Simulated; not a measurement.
## Structure search: one K₃Lu₃Hg₂ candidate

These are results of an electronic-structure code, DFT PBE, scalar-relativistic, plane waves, PAW, not measurements. Cutoff 420 eV, Gaussian smearing, Γ-centred meshes. Cell and atoms relax first on a coarse mesh, the cell is then made exact in the group found at 0.06 to 0.08 Å, and last on a converged mesh; the steps can't lower the symmetry of their start. No spin polarisation.

Recipe of this trial structure of K₃Lu₃Hg₂: random cell by space group and Wyckoff sites (R-3m, No. 166). Its size is a rough estimate.

```xyz
8
Lattice="3.4496 1.9916 6.8724 -3.4496 1.9916 6.8724 0.0000 -3.9833 6.8724" Properties=species:S:1:pos:R:3 pbc="T T T"
K     0.0000   -1.9916    3.4362
K     1.7248    0.9958    3.4362
K    -1.7248    0.9958    3.4362
Lu    0.0000    1.9916    6.8724
Lu   -1.7248   -0.9958    6.8724
Lu    1.7248   -0.9958    6.8724
Hg    0.0000    0.0000    8.8339
Hg    0.0000    0.0000   11.7834
```

Energies over the elements count from the elements' standard structures at the same level, with no fitted energy shifts. The references include crystalline Hg.

Task: Which structure results?

Result: The symmetry stays R-3m (No. 166). The volume per atom grows by 12.0 %, from 35.4 to 39.7 Å³. The shortest distance goes from 2.80 Å (Lu–Hg) to 2.82 Å (Hg–Hg). Conventional cell: a = 7.147 Å, c = 21.515 Å. Around K lie 4 K at 3.57 Å, 4 Hg at 3.84 Å and 4 Lu at 4.14 Å; around Lu lie 2 Hg at 3.00 Å, 4 Lu at 3.57 Å and 4 K at 4.14 Å; Hg is surrounded by 1 Hg at 2.82 Å, 3 Lu at 3.00 Å and 6 K at 3.84 Å.

Space group R-3m:H (No. 166). a = 7.147 Å, b = 7.147 Å, c = 21.515 Å, α = 90.00°, β = 90.00°, γ = 120.00°
| atom | site | symmetry | x | y | z |
| --- | --- | --- | --- | --- | --- |
| K | 9d | .2/m | 0.1667 | 0.3333 | 0.8333 |
| Lu | 9e | .2/m | 0.5000 | 0.0000 | 0.0000 |
| Hg | 6c | 3m | 0.6667 | 0.3333 | 0.7678 |

Task: How does it come out in energy, and is it a metal?

Result: The formation energy is +0.26 eV/atom and the gap on the 6×6×6 mesh of the 8-atom cell is 0 eV (a metal).

The separate elements lie lower, so it is unstable against them.

The last run used Gaussian smearing of 0.10 eV. These runs have no spin–orbit coupling, which can matter for Hg. Symmetry constrained the relaxation, so the result can be a saddle point. Another cell of the same search, in R-3m, lies 100 meV/atom lower, so this cell isn't the stable form at this level.

Cost: 3 of the runs behind this (PBE cell relaxation; inputs of 8 atoms) needed 69 s to 5.8 min of wall time each, on one thread of Arm Neoverse V1. Launch command: `dft run input.yaml --threads 1 --pin off --max-ram 2560MiB --backend cpu --events-out ev --progress --plain --runs-dir out`. The hosts were shared, and the program was a development build.
